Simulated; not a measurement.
MgTe2 and its competing phases

The calculation used DFT PBE, scalar-relativistic, plane waves, PAW. All cells share a 420 eV cutoff and Γ-centred k meshes spaced about 0.3 Å⁻¹ or finer (0.25 for metals, 2π included). No spin polarisation.

Formation energies are uncorrected and refer to the elements' standard structures at the same level.

All energies are static (0 K, no zero-point motion). These runs have no spin–orbit coupling, which can matter for Te. The reference form of Te is held partly by dispersion forces, which this level lacks.

The competitors are the elements and 2 reference phases of this chemical system (from databases or known types: MgTe, MgTe2), relaxed at the same level; other known phases may be missing.

The candidate was reached from: random cell.

```cif
data_structure
_symmetry_space_group_name_H-M 'P 1'
_symmetry_Int_Tables_number 1
_cell_length_a 7.1089
_cell_length_b 7.1089
_cell_length_c 7.1089
_cell_angle_alpha 90.000
_cell_angle_beta 90.000
_cell_angle_gamma 90.000
_cell_volume 359.25
loop_
_atom_site_label
_atom_site_type_symbol
_atom_site_fract_x
_atom_site_fract_y
_atom_site_fract_z
_atom_site_occupancy
Mg1 Mg 0.00000 0.00000 0.00000 1
Mg2 Mg 0.50000 0.00000 0.50000 1
Mg3 Mg 0.00000 0.50000 0.50000 1
Mg4 Mg 0.50000 0.50000 0.00000 1
Te1 Te 0.38672 0.38672 0.38672 1
Te2 Te 0.11328 0.61328 0.88672 1
Te3 Te 0.61328 0.88672 0.11328 1
Te4 Te 0.88672 0.11328 0.61328 1
Te5 Te 0.61328 0.61328 0.61328 1
Te6 Te 0.88672 0.38672 0.11328 1
Te7 Te 0.38672 0.11328 0.88672 1
Te8 Te 0.11328 0.88672 0.38672 1
```

The lowest competing mixture at this composition:

```tsv
phase	space group	source	share of atoms	ΔE_f (eV/atom)
Te	-	element	0.3333	0.000
MgTe	P6_3mc (No. 186)	Materials Project	0.6667	-0.883
```

Question: What are the hull's energy here, the candidate's formation energy and its margin?

Answer: The hull lies at -0.589 eV/atom, the weighted sum of the last column. The candidate has -0.582 eV/atom, which is level with it within the noise. The same end was reached from a cell as deposited in COD. It has the pyrite type. It holds Te–Te pairs (shortest 2.79 Å).
